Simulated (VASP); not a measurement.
# Ir: convergence, self-consistent run

Ir, Fm-3m (no. 225), 1 atom in the cell. SCAN; PAW potentials Ir (PBE set). VASP 6.6.1.

Wanted: energy within 1 meV/atom.

What the run is for: comparing ways to reach the ground state.

POSCAR:
```
Ir
1.0
    0.0000000000      1.9156000000      1.9156000000
    1.9156000000      0.0000000000      1.9156000000
    1.9156000000      1.9156000000      0.0000000000
Ir
1
Direct
    0.0000000000      0.0000000000      0.0000000000
```

## Way to the ground state

| Way to the ground state | Energy less reference (meV/atom) | Time (s) |
|---|---|---|
| plain run (ALGO Normal) | 0.0 | 23 |
| PBE orbitals, then all bands at once (ALGO All, ISEARCH 1) (time of both runs) | 0.0 | 25 |
| PBE orbitals, then ALGO Normal (time of both runs) | 0.0 | 18 |
| ALGO Fast | 0.0 | 36 |
| all bands at once from scratch | 0.0 | 22 |
| PBE orbitals, then damped steps (TIME 0.2) (time of both runs) | 0.0 | 25 |
| PBE orbitals, then damped steps (TIME 0.5) (time of both runs) | 0.0 | 18 |
| linear mixing | 0.0 | 24 |
| slow linear mixing | 0.0 | 50 |
| more empty bands | 0.0 | 50 |
| kinetic-energy density not mixed (LMIXTAU F) | 0.0 | 17 |

Chosen: plain run (ALGO Normal); no other choice that stays within the tolerance saves 30 % of the time.

## The input

INCAR:
```
METAGGA  = SCAN           # meta-GGA
ISMEAR   = 1              # smearing method
SIGMA    = 0.1            # smearing width, eV
LWAVE    = F              # write WAVECAR
LCHARG   = F              # write CHGCAR
ISIF     = 2              # what is computed and relaxed
NELM     = 100            # most SCF steps
ALGO     = Normal         # electronic algorithm
PREC     = Accurate       # precision mode
LASPH    = T              # aspherical terms in the spheres
LREAL    = F              # projectors in reciprocal space
EDIFF    = 1E-6           # SCF threshold, eV
GGA_COMPAT= F            
ENCUT    = 500            # plane-wave cutoff, eV
LMIXTAU  = T             
```

KPOINTS:
```
k-points
0
Gamma
  12 12 12
```

Commands:
```
cat potpaw_PBE.64/Ir/POTCAR > POTCAR
mpirun -np 1 vasp_std > vasp.out
```

The chosen input took VASP 6.6.1 23 s on 1 core (Intel Xeon 6975P-C (Granite Rapids)), a shared host.
